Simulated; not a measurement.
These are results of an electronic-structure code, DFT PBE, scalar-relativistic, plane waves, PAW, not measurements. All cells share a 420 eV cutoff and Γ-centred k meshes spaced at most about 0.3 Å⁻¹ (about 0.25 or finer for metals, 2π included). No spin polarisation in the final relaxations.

These are static total energies at zero pressure.

Compare these two cells of Si5Sn, each relaxed at this level.

A. Space group P-62m (No. 189), hexagonal, a = 5.376 Å, c = 4.148 Å. Si on a site of symmetry m2m has 8 Si at 2.61–2.74 Å and 2 Sn at 3.17 Å; Si on a site of symmetry -6 is surrounded by 6 Si at 2.61 Å, 3 Sn at 3.10 Å and 3 Si at 3.10 Å; Sn is surrounded by 12 Si at 3.10–3.17 Å and 6 Si at 3.63 Å.

B. Space group P6/mmm (No. 191), hexagonal, a = 5.383 Å, c = 4.164 Å. Si on a site of symmetry mmm has 8 Si at 2.60–2.69 Å and 4 Sn at 3.40 Å; around Si on a site of symmetry -6m2 lie 6 Si at 2.60 Å, 3 Sn at 3.11 Å and 3 Si at 3.11 Å; Sn is surrounded by 6 Si at 3.11 Å and 12 Si at 3.40 Å.

**Question.** Which would you expect to be lower, and how large is the difference?

**Answer.** They are level within the accuracy (1 meV/atom apart, with A the lower in these runs). A has space group P-62m (No. 189), 17.3 Å³/atom and no gap on its mesh; B has the CaCu5 type, space group P6/mmm (No. 191), 17.4 Å³/atom and no gap. Counting Si atoms around Sn (those within 1.25 times the shortest such distance or 1.15 times the sum of covalent radii; a plus sign parts nearer from farther groups; the shortest distance is added where it is long for a bond), A has Sn 12+6 from 3.1 Å and B has Sn 6+12 from 3.1 Å. Even the lower one lies +0.51 eV/atom against the reference forms of the elements (uncorrected), so neither is stable at this level. Both come from invented guesses. A third cell relaxed alike, in P-3m1, lies 189 meV/atom below the lower of the two.

The k mesh leaves some 4 meV/atom of noise in the energy of each metallic cell. Cells relaxed within their symmetry can be saddle points.

Cost: 3 of the runs behind this (PBE cell relaxation; inputs of 6 atoms) took 2.5 to 13 min of wall time each, on one thread of Intel Xeon Platinum 8259CL (Skylake/Cascade Lake). Launch command: `dft run input.yaml --threads 1 --pin off --max-ram 2560MiB --backend cpu --events-out ev --progress --plain --runs-dir out`. The hosts were shared, so the times are rough. The program was a development build.
